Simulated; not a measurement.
# Ordered cells of (B,Al)Sb on the zincblende lattice

Small ordered supercells, each relaxed with r2SCAN in a plane-wave code; x is the share of Al. They stand for particular orderings, not for the random alloy. All cells are spin-unpolarised, without nuclear motion, and some may be hypothetical.

AlB3Sb4 (I-42m, 8 atoms):
Space group I-42m (No. 121). a = 5.509 Å, b = 5.509 Å, c = 10.940 Å, α = 90.00°, β = 90.00°, γ = 90.00°

| atom | site | symmetry | x | y | z |
| --- | --- | --- | --- | --- | --- |
| B | 4d | -4.. | 0.0000 | 0.5000 | 0.2500 |
| Sb | 8i | ..m | 0.2270 | 0.7730 | 0.3672 |
| B | 2b | -42m | 0.5000 | 0.5000 | 0.0000 |
| Al | 2a | -42m | 0.0000 | 0.0000 | 0.0000 |

AlBSb2 (R3m, 8 atoms):
Space group R3m:H (No. 160). a = 4.031 Å, b = 4.031 Å, c = 40.325 Å, α = 90.00°, β = 90.00°, γ = 120.00°
```csv
atom,site,symmetry,x,y,z
B,3a,3m,0.6667,0.3333,0.3291
B,3a,3m,0.0000,0.0000,0.2556
Al,3a,3m,0.3333,0.6667,0.1717
Al,3a,3m,0.6667,0.3333,0.0794
Sb,3a,3m,0.0000,0.0000,0.3120
Sb,3a,3m,0.3333,0.6667,0.2381
Sb,3a,3m,0.6667,0.3333,0.1449
Sb,3a,3m,0.0000,0.0000,0.0526
```

AlBSb2 (P-4m2, 8 atoms):
Space group P-4m2 (No. 115). a = 4.011 Å, b = 4.011 Å, c = 11.667 Å, α = 90.00°, β = 90.00°, γ = 90.00°
```
atom  site  symmetry       x       y       z
   B    2g      2mm.  0.5000  0.0000  0.8939
  Sb    1b      -4m2  0.5000  0.5000  0.0000
  Sb    2e      2mm.  0.0000  0.0000  0.2144
  Al    2g      2mm.  0.5000  0.0000  0.3582
  Sb    1c      -4m2  0.5000  0.5000  0.5000
```

Al3BSb4 (Cm, 8 atoms):
Space group Cm (No. 8). a = 13.983 Å, b = 4.188 Å, c = 7.332 Å, α = 90.00°, β = 99.64°, γ = 90.00°
```tsv
atom	site	symmetry	x	y	z
B	2a	m	0.0004	0.0000	0.0029
Al	2a	m	0.0011	0.5000	0.4990
Al	2a	m	0.2469	0.5000	0.2385
Al	2a	m	0.2531	0.0000	0.7640
Sb	2a	m	0.4470	0.0000	0.8426
Sb	2a	m	0.4406	0.5000	0.2819
Sb	2a	m	0.1671	0.0000	0.0573
Sb	2a	m	0.1938	0.5000	0.5639
```

Al3BSb4 (P-43m, 8 atoms):
Space group P-43m (No. 215). a = 5.958 Å, b = 5.958 Å, c = 5.958 Å, α = 90.00°, β = 90.00°, γ = 90.00°

| atom | site | symmetry | x | y | z |
| --- | --- | --- | --- | --- | --- |
| B | 1a | -43m | 0.0000 | 0.0000 | 0.0000 |
| Sb | 4e | .3m | 0.2296 | 0.2296 | 0.2296 |
| Al | 3c | -42.m | 0.5000 | 0.5000 | 0.0000 |

d is direct, i indirect.
```json
{"cell": "AlB3Sb4 (I-42m, 8 atoms)", "x": "0.250", "volume (Å³/atom)": "20.75", "gap, PBE (eV)": "0.32 d (Γ)", "gap, r2SCAN (eV)": "0.44 d (Γ)", "gap, HSE06 (eV)": "0.83 d (Γ)"}
{"cell": "AlBSb2 (R3m, 8 atoms)", "x": "0.500", "volume (Å³/atom)": "23.65", "gap, PBE (eV)": "none (overlap 0.09)", "gap, r2SCAN (eV)": "0.01 i (Γ → T)", "gap, HSE06 (eV)": "0.44 i (Γ → T)"}
{"cell": "AlBSb2 (P-4m2, 8 atoms)", "x": "0.500", "volume (Å³/atom)": "23.47", "gap, PBE (eV)": "0.25 i (Γ → Z)", "gap, r2SCAN (eV)": "0.41 i (Γ → Z)", "gap, HSE06 (eV)": "0.78 i (Γ → Z)"}
{"cell": "Al3BSb4 (Cm, 8 atoms)", "x": "0.750", "volume (Å³/atom)": "26.46", "gap, PBE (eV)": "0.20 i (Γ → Y₂)", "gap, r2SCAN (eV)": "0.36 i (Γ → Y₂)", "gap, HSE06 (eV)": "0.76 i (Γ → Y₂)"}
{"cell": "Al3BSb4 (P-43m, 8 atoms)", "x": "0.750", "volume (Å³/atom)": "26.44", "gap, PBE (eV)": "0.05 i (Γ → R)", "gap, r2SCAN (eV)": "0.21 i (Γ → R)", "gap, HSE06 (eV)": "0.58 i (Γ → R)"}
```

Task: Which of the orderings at x = 0.500 has the lowest r2SCAN energy?

Result: AlBSb2 (P-4m2, 8 atoms); above it AlBSb2 (R3m, 8 atoms) by 26 meV an atom.

Spin-orbit coupling is left out, which matters wherever the heavy atoms make up the band edges.

Gaps or overlaps of about a tenth of an eV are at the limit of these meshes: between the points read a gap can be smaller or closed.

The meshes of the hybrids are coarse, so their gaps aren't converged to the digits shown.

Wall-clock times with 8 atoms in the input: PBE band structure (5 runs), 2.3 to 47 s each; r2SCAN single point (5 runs), 1.9 to 55 s each; PBE relaxation (4 runs), 3.1 to 84 s each; r2SCAN relaxation (5 runs), 6.2 s to 3.6 min each; HSE06 single point (5 runs), 50 s to 7.3 min each. They ran on 4 threads of various AMD EPYC and Arm Neoverse processors. Launch command: `dft run input.yaml --threads 4 --pin off --max-ram 6451MiB --backend cpu --events-out ev --progress --plain --runs-dir out`. Each time covers all that its run computed. The hosts were shared with other jobs. The program was a development build.
